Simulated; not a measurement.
All numbers below come from an electronic-structure code, DFT PBE, scalar-relativistic, plane waves, PAW. Settings: cutoff 420 eV, Γ-centred meshes spaced at most about 0.3 Å⁻¹, and about 0.25 Å⁻¹ or finer for metals (2π included), Gaussian smearing. No spin polarisation.

These are static total energies at zero pressure.

**Question.** Order these relaxed structures of Nb₂Te₆Mo by energy, lowest first, with the energy over the lowest of them.
A. Space group R-3 (No. 148), trigonal, a = 6.268 Å, c = 23.446 Å. Around Nb lie 6 Te at 2.80 Å; Te is surrounded by 1 Mo at 2.77 Å and 2 Nb at 2.80 Å; around Mo lie 6 Te at 2.77 Å.
B. Space group P-3m1 (No. 164), trigonal, a = 3.631 Å, c = 22.706 Å. Around Nb lie 6 Te at 2.80–2.81 Å; Te on its first site has 3 Nb at 2.81 Å; Te on its second site has 3 Nb at 2.80 Å; Mo is surrounded by 6 Te at 2.76 Å; 1 more site not described.
C. Space group P-62m (No. 189), hexagonal, a = 6.296 Å, c = 8.358 Å. Nb is surrounded by 6 Te at 2.81 Å; Te has 1 Mo at 2.76 Å and 2 Nb at 2.81 Å; Mo has 6 Te at 2.76 Å.

**Answer.** C (0 meV/atom), A (40 meV/atom), B (58 meV/atom). Counting Te atoms around Mo and Nb (those within 1.25 times the shortest such distance or 1.15 times the sum of covalent radii, 1.27 where that leaves under three): C has Nb 6, Mo 6; A has Nb 6, Mo 6; B has Nb 6, Mo 6. All come from invented guesses. Shaken at random and relaxed again, B came back.

For metals, differences of a few meV/atom aren't resolved. Weakly bound directions are ill-defined at this level, which has no dispersion term (P-62m, R-3, P-3m1), and this can change margins and order among such cells. These runs have no spin–orbit coupling, which can matter for Te. Cells without such a test can be saddle points. Some candidate types were left out of the draw beforehand, so a known form may be missing.
